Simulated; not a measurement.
**LaN (zincblende): how the settings move a single-point run**

How sensitive is a single-point run of LaN (zincblende) to its settings? A reference run comes first, then five runs with altered input.

Computed with an electronic-structure code (reference: DFT r2SCAN, scalar-relativistic, plane waves, PAW, unless a step's input says otherwise).

2 further runs of the same task are left out: 2 that didn't finish.

### 1 The structure to begin with

It takes space group F-43m (No. 216, cubic). The conventional cell has a = 5.605 Å, b = 5.605 Å, c = 5.605 Å, α = 90.00°, β = 90.00°, γ = 90.00°. Around La (site symmetry -43m) lie 4 N at 2.43 Å. N (site symmetry -43m) is surrounded by 4 La at 2.43 Å.

As a file:

```
CELL_PARAMETERS angstrom
0.00000 2.80237 2.80237
2.80237 0.00000 2.80237
2.80237 2.80237 0.00000
ATOMIC_POSITIONS crystal
La 0.00000 0.00000 0.00000
N 0.25000 0.25000 0.25000
```

### 2 Reference

The input, input.yaml:

```yaml
crystal:
  lattice:
    - [0.0, 2.8023706876, 2.8023706876]
    - [2.8023706876, 0.0, 2.8023706876]
    - [2.8023706876, 2.8023706876, 0.0]
  atoms:
    - { symbol: La, position: [0.0, 0.0, 0.0] }
    - { symbol: "N", position: [0.25, 0.25, 0.25] }
basis:
  ecutwfc: 500
  ecutrho_ratio: 4
kpoints:
  mp_grid: { grid: [8, 8, 8] }
hamiltonian:
  xc: r2scan
scf:
  occupations: { method: gaussian, width: 0.05 }
output:
  forces: true
  stress: true
  eigenvalues: true
```

Command:

```sh
> dft run input.yaml --threads 2 --pin off --max-ram 2662MiB --backend cpu --events-out ev --progress --plain --runs-dir out
```

### 3 Variant: chi_scale 0.0

input.yaml: that of step 2 with these lines changed.

```diff
@@ -17,2 +17,3 @@
   occupations: { method: gaussian, width: 0.05 }
+  initial_density: { chi_scale: 0.0 }
 output:
@@ -20,2 +21,5 @@
   stress: true
-  eigenvalues: true
+  write_density: true
+  write_potential: true
+  elf: true
+  volumetric_format: npy
```

### 4 Changing settings: ecutwfc 700 eV, n_extra_bands 2

input.yaml: that of step 2 with these lines changed.

```diff
@@ -9,3 +9,3 @@
 basis:
-  ecutwfc: 500
+  ecutwfc: "700 eV"
   ecutrho_ratio: 4
@@ -17,2 +17,3 @@
   occupations: { method: gaussian, width: 0.05 }
+  n_extra_bands: 2
 output:
@@ -20,2 +21 @@
   stress: true
-  eigenvalues: true
```

### 5 Variant: basis.precision f64, xc revpbe, n_extra_bands 16, eigensolver.kind davidson

input.yaml: that of step 2 with these lines changed.

```diff
@@ -11,2 +11,3 @@
   ecutrho_ratio: 4
+  precision: f64
 kpoints:
@@ -14,5 +15,7 @@
 hamiltonian:
-  xc: r2scan
+  xc: revpbe
 scf:
   occupations: { method: gaussian, width: 0.05 }
+  n_extra_bands: 16
+  eigensolver: { kind: davidson }
 output:
@@ -20,2 +23 @@
   stress: true
-  eigenvalues: true
```

### 6 Variant: xc rpbe

input.yaml: that of step 2 with these lines changed.

```diff
@@ -14,3 +14,3 @@
 hamiltonian:
-  xc: r2scan
+  xc: rpbe
 scf:
@@ -20,2 +20,5 @@
   stress: true
-  eigenvalues: true
+  write_density: true
+  write_potential: true
+  elf: true
+  volumetric_format: npy
```

### 7 Variant: ecutrho_ratio 12

input.yaml: that of step 2 with these lines changed.

```diff
@@ -10,3 +10,3 @@
   ecutwfc: 500
-  ecutrho_ratio: 4
+  ecutrho_ratio: 12
 kpoints:
@@ -20,2 +20,5 @@
   stress: true
-  eigenvalues: true
+  write_density: true
+  write_potential: true
+  elf: true
+  volumetric_format: npy
```

**Question.** What will these runs give? Wanted: for each run, ending; energy change; pressure; gap; force.

**Answer**, as computed:

```csv
run,ending,energy change,pressure (GPa),gap (eV),force (eV/Å),cycles,time
reference,converged,0,0.0,1.51,0.00,7,2.5 s
1: chi_scale 0.0,converged,0.0 meV/atom,0.0,1.51,0.00,10,3.7 s
"2: ecutwfc 700 eV, n_extra_bands 2",converged,-2.1 meV/atom,0.0,1.51,0.00,7,3.9 s
"3: basis.precision f64, xc revpbe, n_extra_bands 16, eigensolver.kind davidson",converged,not comparable,1.8,1.28,0.00,6,1.9 s
4: xc rpbe,converged,not comparable,2.3,1.32,0.00,6,1.8 s
5: ecutrho_ratio 12,converged,0.0 meV/atom,0.0,1.51,0.00,7,5.4 s
```

Times don't compare one to one where runs were asked for different outputs or read a saved state (see the inputs); cycles may leave out searches for a lower state.

Residual by cycle in the longest SCF loop of each run; runs are numbered as in the table. The quantity is the density residual dr2, in eV.

```csv
cycle,reference,run 1,run 2,run 3,run 4,run 5
1,0.116,15.8,0.117,0.0151,0.019,0.116
2,0.0897,16,0.0898,0.00371,0.0212,0.0898
3,0.00378,0.517,0.0038,1.2e-5,0.00125,0.00378
4,1.9e-4,0.417,1.9e-4,8.9e-8,2.7e-5,1.9e-4
5,5.3e-6,0.186,4.8e-6,6.4e-9,9.7e-7,5.3e-6
6,3.7e-8,0.0231,4.5e-8,4.6e-10,2.8e-8,3.9e-8
7,8.0e-9,7.7e-4,1.2e-8,-,-,7.9e-9
8,-,1.1e-5,-,-,-,-
9,-,1.4e-7,-,-,-,-
10,-,2.1e-10,-,-,-,-
```

**Reading.** Of the converged runs whose energies compare with the reference's, «ecutwfc 700 eV, n_extra_bands 2» moves the energy most (-2.1 meV/atom). The pressure spans 0.0 to 2.3 GPa over the reference and the converged variants. The gap spans 1.28 to 1.51 eV over the reference and the converged variants. The gap of the reference lacks spin-orbit coupling, though the cell holds La.

These are semilocal Kohn-Sham gaps, which aren't the measured quantity. Such gaps usually fall short of the measured ones.

Run times: 6 timed runs behind this (inputs of 2 atoms) took 1.8 to 5.4 s of wall time each (median 3.1 s), on 2 threads of Arm Neoverse V1. Among them: r2SCAN single point, 2.5 s. The hosts were shared with other jobs. The program was a development build.
